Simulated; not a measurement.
**Computed properties of Te$_{2}$W**

```
W Te
1.0
     0.00000    3.32876    3.32876
     3.32876    0.00000    3.32876
     3.32876    3.32876    0.00000
W Te
1 2
Direct
  0.00000 0.00000 0.00000
  0.25000 0.25000 0.25000
  0.75000 0.75000 0.75000
```

Atoms are numbered in the order listed.

The structure comes from a relaxation in the same program, started in the fluorite type, and has space group Fm-3m. Whether it is a known phase or the ground state wasn't checked.

No spin–orbit coupling, which matters for the heavy atoms here.

Methods: DFT, PBE, all-electron LAPW, scalar-relativistic; DFT, PBE, PAW with the program's default frozen-core files, scalar-relativistic.

For LAPW: a Γ-centred 9×9×9 k mesh, Fermi–Dirac smearing of 0.08 eV, basis error target 1 meV/atom, no spin polarisation. PAW takes a cutoff of 420 eV at this cell. The runs share mesh, smearing and spin set-up. Values come from LAPW unless marked.

- Band gap: none: bands cross the Fermi level, a metal
- Density of states at the Fermi level (0.2 eV bin): 5.36 states/eV per cell
- Löwdin charges (with 0.29 e of the cell spilling out of the atomic basis, so their sizes and signs hang on that basis): W1 -0.04, Te2 0.17 e
- Bader charges (from the PAW run): W1 +0.53, Te2 -0.26 e
- Volume per atom: 24.59 Å³
- Pressure at this cell: 0.01 GPa

Cost: of two timed runs behind this (inputs of 3 atoms), the shorter needed 25 s of wall time and the longer 47 s, on one thread of Intel Xeon Platinum 8375C (Ice Lake). Launch command: `dft run input.yaml --threads 1 --pin off --max-ram 3072MiB --backend cpu --events-out ev --progress --plain --runs-dir out`. The hosts were shared, and the program was a development build.
